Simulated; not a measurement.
**What a change of settings does: ZnSe (zincblende type)**

First run: DFT, r2SCAN, all-electron LAPW, scalar-relativistic.

Command: `dft run input.yaml --threads 1 --pin off --max-ram 2048MiB --backend cpu --events-out ev --progress --plain --runs-dir out` It took 31 s on 1 thread of Arm Neoverse V2, on a shared host, peak memory 0.4 GiB.

```yaml
crystal:
  lattice:
    - [0.0, 2.7139745817, 2.7139745817]
    - [2.7139745817, 0.0, 2.7139745817]
    - [2.7139745817, 2.7139745817, 0.0]
  atoms:
    - { symbol: Zn, position: [0.0, 0.0, 0.0] }
    - { symbol: Se, position: [0.25, 0.25, 0.25] }
kpoints:
  mp_grid: { grid: [11, 11, 11] }
scf:
  occupations: { method: fermi_dirac, width: 0.05 }
hamiltonian:
  xc: r2scan
  pseudopotentials: { kind: all_electron, lapw: { basis_error: 0.001 } }
output:
  forces: true
  stress: true
  eigenvalues: true
  populations: true
```

The cell comes from a relaxation on PAW files under the same functional, begun from a prototype that needn't be the stable phase.

This run: volume at 0.88 of the series' base cell.

It converges in 7 SCF iterations at a pressure of 11.22 GPa.

The input is then changed:

```diff
 kpoints:
-  mp_grid: { grid: [11, 11, 11] }
+  mp_grid: { grid: [14, 14, 14], shift: [0.5, 0.5, 0.5] }
 scf:
```

Problem. What does the second run give?

Solution. It converges in 7 SCF iterations at a pressure of 11.22 GPa, free energy 0.0 meV/atom against the first run's.
